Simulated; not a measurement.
The system is PtS.

```
Pt S
1.0
     0.00000    2.66755    2.66755
     2.66755    0.00000    2.66755
     2.66755    2.66755    0.00000
Pt S
1 1
Direct
  0.50000 0.50000 0.50000
  0.00000 0.00000 0.00000
```

The cell comes from a database or a generator and needn't be the stable form of this composition.

* Program: an electronic-structure code
* Task: relaxation of cell and atoms
* Functional: HF
* Potentials or basis: built-in PAW
* Cutoff: 420 eV (not typed: the program's choice for these potentials)
* k mesh: 5 × 5 × 5
* Occupations: fermi-dirac, width 0.05 eV
* Spin: no spin polarisation

At the start: volume 18.98 Å³/atom.

Task: Where does the relaxation end?

Result: It ends after 5 steps and the volume is 16.51 Å³/atom (-13.0 %); space group Fm-3m (No. 225, to 0.05 Å).

Step by step:
```csv
step,energy change (eV),largest force (eV/Å),volume (Å³)
1,0.0000,0.0000,37.96
2,-0.2630,0.0000,32.68
3,-0.2641,0.0000,33.12
4,-0.2643,0.0000,33.01
5,-0.2603,0.0000,33.01
```

Final structure:
```cif
data_structure
_symmetry_space_group_name_H-M 'P 1'
_symmetry_Int_Tables_number 1
_cell_length_a 3.6008
_cell_length_b 3.6008
_cell_length_c 3.6008
_cell_angle_alpha 60.000
_cell_angle_beta 60.000
_cell_angle_gamma 60.000
_cell_volume 33.01
loop_
_atom_site_label
_atom_site_type_symbol
_atom_site_fract_x
_atom_site_fract_y
_atom_site_fract_z
_atom_site_occupancy
Pt1 Pt 0.50000 0.50000 0.50000 1
S1 S 0.00000 0.00000 0.00000 1
```

Caveat: the k mesh is coarse (spacing up to 0.41 Å⁻¹), so the values aren't converged, least of all with exact exchange; the plane-wave basis is chosen anew once the cell has moved, so the energies of steps on either side of that aren't comparable; the PAW data sets come from PBE, with cores solved anew for the run's functional, which leaves a small shift of forces and pressure.

Time and hardware: the HF cell relaxation behind this (2 atoms in its input) took 56 s (wall time) on one NVIDIA H100 GPU, with 2 threads of AMD EPYC 7R13 (Zen 3). The host was shared, and the program was a development build.
